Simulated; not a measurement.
Theory: DFT PBE, scalar-relativistic, plane waves, PAW. Cutoff 420 eV, Γ-centred meshes of about 0.25 Å⁻¹ or finer for metals and 0.3 Å⁻¹ for insulators (2π included), Gaussian smearing. No spin polarisation.

These are static total energies at zero pressure.

Two forms of TlGa3Si were relaxed alike.

A.

```xyz
5
Lattice="-2.2648 2.2648 5.2453 2.2648 -2.2648 5.2453 2.2648 2.2648 -5.2453" Properties=species:S:1:pos:R:3 pbc="T T T"
Tl    0.0000    0.0000   10.4688
Ga    0.0000    0.0000    4.0492
Ga    0.0000    2.2648    2.5977
Ga    2.2648    0.0000    2.5977
Si    0.0000    0.0000    6.5129
```

B.

```xyz
10
Lattice="4.5221 0.0000 0.0000 0.0000 4.5221 0.0000 0.0000 0.0000 10.5031" Properties=species:S:1:pos:R:3 pbc="T T T"
Tl    0.0000    2.2610    7.8570
Tl    2.2610    0.0000    2.6462
Ga    0.0000    2.2610    3.7699
Ga    2.2610    0.0000    6.7332
Ga    2.2610    2.2610    0.0000
Ga    0.0000    0.0000    0.0000
Ga    2.2610    2.2610    5.2516
Ga    0.0000    0.0000    5.2516
Si    0.0000    2.2610    1.2942
Si    2.2610    0.0000    9.2090
```

Question: Which would you expect to be lower, and how large is the difference?

Answer: B is lower, by 9 meV/atom. A has space group I4mm (No. 107), 21.5 Å³/atom and no gap on its mesh; B has space group P4/nmm (No. 129), 21.5 Å³/atom and no gap. Counting Ga or Tl atoms around Si (for each partner element, those within 1.25 times its shortest distance or 1.15 times the sum of covalent radii, where it is the nearest in units of that sum or under 1.3), A and B both have Si 5. Even the lower one lies +0.07 eV/atom against the reference forms of the elements (uncorrected), so neither is stable at this level. Both come from trial cells of a structure search.

The k mesh leaves some 4 meV/atom of noise in the energy of each metallic cell. Spin–orbit coupling, which can matter for Tl, is left out. With atoms moved at random, A and B came back.

Wall time of the runs, where recorded: PBE cell relaxation (2 runs, 5 to 10 atoms), 72 to 92 s each on one thread; PBE phonon run, 14 min on 3 threads. They ran on Intel Xeon 6975P-C (Granite Rapids). Launch command of the longest: `dft run input.yaml --threads 3 --pin off --max-ram 7680MiB --backend cpu --events-out ev --progress --plain --runs-dir out`. The times give a sense of scale, and aren't a controlled comparison. The hosts were shared, and the program was a development build.
